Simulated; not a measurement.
The guess for LuTe was made by a generator: species swapped into a database cell of HfCd (P4/nmm, No. 129), with Lu on the Hf sites and Te on the Cd sites. The dimensions are guesses.

```
Lu Te
1.0
     3.35241    0.00000    0.00000
     0.00000    3.35241    0.00000
     0.00000    0.00000   10.07997
Lu Te
2 2
Direct
  0.00000 0.50000 0.88164
  0.50000 0.00000 0.11836
  0.00000 0.50000 0.37747
  0.50000 0.00000 0.62253
```

Method: DFT PBE, scalar-relativistic, plane waves, PAW. Cutoff 420 eV, Gaussian smearing, Γ-centred meshes. Cell and atoms relax first on a coarse mesh, the cell is then made exact in the group found at 0.06 to 0.08 Å, and last on a converged mesh; the steps can't lower the symmetry of their start. No spin polarisation.

A guess keeps its type if space group and coordination stay and the shape of the cell changes little (axis ratios within about 15 %, angles within 6°); the volume may change.

Task: Will the relaxed cell still be of the starting type?

Result: It doesn't keep its type. The symmetry stays P4/nmm (No. 129). The volume per atom shrinks by 3.0 %, from 28.3 to 27.5 Å³. The shortest distance goes from 3.35 Å (Lu–Lu and Te–Te) to 3.03 Å (Lu–Te). The ratio c/a of the conventional cell changes by a factor of 0.52. Counting neighbours within 15 % of an atom's shortest distance, the start has Lu 12, Te 12 and the end Lu 6, Te 6. In detail, at the end Lu has 5 Te at 3.03–3.04 Å, 1 Te at 3.40 Å and 4 Lu at 3.69 Å; around Te lie 5 Lu at 3.03–3.04 Å and 1 Lu at 3.40 Å.

```cif
data_structure
_symmetry_space_group_name_H-M 'P4/nmm:1'
_symmetry_Int_Tables_number 129
_cell_length_a 4.1313
_cell_length_b 4.1313
_cell_length_c 6.4385
_cell_angle_alpha 90.000
_cell_angle_beta 90.000
_cell_angle_gamma 90.000
_cell_volume 109.89
loop_
_atom_site_label
_atom_site_type_symbol
_atom_site_symmetry_multiplicity
_atom_site_Wyckoff_symbol
_atom_site_fract_x
_atom_site_fract_y
_atom_site_fract_z
_atom_site_occupancy
Lu1 Lu 2 c 0.00000 0.50000 0.82498 1
Te1 Te 2 c 0.00000 0.50000 0.29756 1
```

The last run used a 10×10×6 mesh (in the run's order of axes) for its 4-atom cell and Gaussian smearing of 0.10 eV. Spin–orbit coupling, which can matter for Te, is left out. A structure relaxed within its symmetry needn't be a true minimum.

Of two of the runs behind this (PBE cell relaxation; inputs of 4 atoms), the shorter needed 3.9 min of wall time and the longer 5 min, on one thread of Arm Neoverse V1. Launch command: `dft run input.yaml --threads 1 --pin off --max-ram 2560MiB --backend cpu --events-out ev --progress --plain --runs-dir out`. The hosts were shared with other jobs. The program was a development build.
